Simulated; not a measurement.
An input:

```yaml
crystal:
  lattice:
    - [5.1383702876, 0.0, 0.0]
    - [-2.5691851438, 4.4499592032, 0.0]
    - [0.0, 0.0, 8.4112154216]
  atoms:
    - { symbol: Cs, position: [0.3333333333, 0.6666666667, 0.25] }
    - { symbol: Cs, position: [0.6666666667, 0.3333333333, 0.75] }
hamiltonian:
  xc: lda
  pseudopotentials:
    kind: paw
    paw:
      Cs: "pseudopotentials/Cs.paw"
basis:
  ecutwfc: 420
  fft_grid_basis: typed
kpoints:
  mp_grid: { grid: [8, 8, 5], shift: [0, 0, 0] }
magnetization:
  spin_polarized: false
scf:
  occupations: { method: fermi_dirac, width: 0.1 }
  lower_state_search: "off"
output:
  stress: true
```

Output

```
Warning: the record states the generating functional pbe (its physics header spells it `PBE`), which answers neither for hamiltonian.xc's functional nor for the lda family's — results may be inconsistent (PPs are generated against a specific XC)
Engine: dft, aarch64-unknown-linux-gnu
Pseudopotentials: kind: paw
Pseudopotential: Cs, paw, valence charge 9, recommended cutoff 420 eV (normal) 
Functional definition: SPW92
  exchange = slater_x
  correlation = pw_c
Crystal: 2 atoms, lattice volume = 192.327 Å³
Basis set: ecut = 420 eV, 3791 PW (Γ)
Bands: 13, of which v1, the nominal top of the filled ones, is band 9 counted from 1 (8 counted from 0)
Symmetry: 24 space group operations
Space group: P63/mmc (ITA 194), of the structure as read, at distance tolerance 5.8e-5 Å
k-points: 30 of 320
Non-local potential: Cs, projectors of the file, l = 0: 3, l = 1: 2, l = 2: 2, l = 3: 2
PAW form: soft (Blöchl's): semilocal exchange-correlation on the pseudo side does not see the compensation charge
PAW frozen core: Cs, regenerated for the run's functional, and the local potential with it (the file was generated under x = pbe(κ = 0.804, μ = 0.2195149727645171), c = pbe(β = 0.06672455060314922))
PAW one-centre angular grid: Cs, 194 points (default); XC on 64 Gauss nodes
Initial density: superposition of atomic densities (neutral atoms: chi_scale 0, normalization atom), corrected by the library's trained network
Initial wavefunctions: pseudopotential atomic-orbital guess
Functional: x = slater, c = lda
SCF iter   1: F=—  HF=-11009.775416 eV  |F-HF|=—  |Δ(HF+E_count)|=         —  Δρ=2.09e-3  dr2=5.12e-3  ethr=1.77e-3  ⟨swp⟩=6.6  Hψ=2572  notcnv=0
SCF iter   2: F=—  HF=-11009.773398 eV  |F-HF|=—  |Δ(HF+E_count)|=   2.02e-3  Δρ=1.13e-3  dr2=1.47e-3  ethr=2.85e-5  ⟨swp⟩=2.3  Hψ=889  notcnv=0
SCF iter   3: F=—  HF=-11009.773312 eV  |F-HF|=—  |Δ(HF+E_count)|=   8.63e-5  Δρ=1.59e-4  dr2=6.86e-5  ethr=8.16e-6  ⟨swp⟩=2.4  Hψ=653  notcnv=0
SCF iter   4: F=—  HF=-11009.773334 eV  |F-HF|=—  |Δ(HF+E_count)|=   2.14e-5  Δρ=5.13e-5  dr2=1.10e-5  ethr=3.81e-7  ⟨swp⟩=2.0  Hψ=437  notcnv=0
SCF iter   5: F=—  HF=-11009.773340 eV  |F-HF|=—  |Δ(HF+E_count)|=   6.23e-6  Δρ=1.87e-5  dr2=1.75e-6  ethr=6.12e-8  ⟨swp⟩=1.9  Hψ=431  notcnv=0
SCF iter   6: F=-11009.773340 eV  HF=-11009.773340 eV  |F-HF|=1.92e-8  |Δ(HF+E_count)|=   3.30e-7  Δρ=4.74e-6  dr2=6.30e-8  ethr=5.56e-10  ⟨swp⟩=3.2  Hψ=1529  notcnv=0
SCF 1 converged in 6 iterations: F = -11009.773340 eV  dr2 = 6.30e-8
SCF converged after 6 iterations
Free energy (F): -11009.773340 eV
Harris-Foulkes:  -11009.773340 eV  (|F-HF|=1.92e-8)
Internal energy: -11009.687206 eV  (E = F + TS)
E sigma→0 (E₀):  -11009.730273 eV
Entropy (-TS):   -0.086135 eV (-43.067 meV/atom)
Fermi energy:    2.803523 eV
--- Per-component energies (eV) ---
  E_band       = -172.034830
  E_kinetic    = 282.576397
  E_local      = -724.504496  (includes V_loc(G=0)·N_el)
  E_nonlocal   = 65.551781
  E_hartree    = 250.339445
  E_xc         = -342.872473
  E_vxc        = -249.642589  (∫ρ·V_xc dr)
  E_paw        = -9806.033559  (= ΣΔE_a)
  E_vpaw       = -46.691872  (= ΣTr[D̂ρ^β])
  E_aug_tail   = -0.000002  (compensation charges beyond the density's cutoff)
  E_ewald      = -735.285410
  E_core_change = 0.541113  (= ΣΔE_core)
  E_smearing   = -0.086135  (= −TS)
  E_closure    = -0.000000  (closes the sum)
  Σ components = -11009.773340   (vs F -11009.773340, Δ=0.00e0)
--- Stress (GPa, compression-positive) ---
        0.015605      -0.000000       0.000000
       -0.000000       0.015605      -0.000000
       -0.000000      -0.000000      -0.023231
  P = ⅓ Tr σ = 0.0027 GPa (0.027 kbar)
```

The run behind this (2 atoms in its input) took 2.2 s (wall time) on 2 threads of Arm Neoverse V1. The host was shared, so the time is rough. The program was a development build.
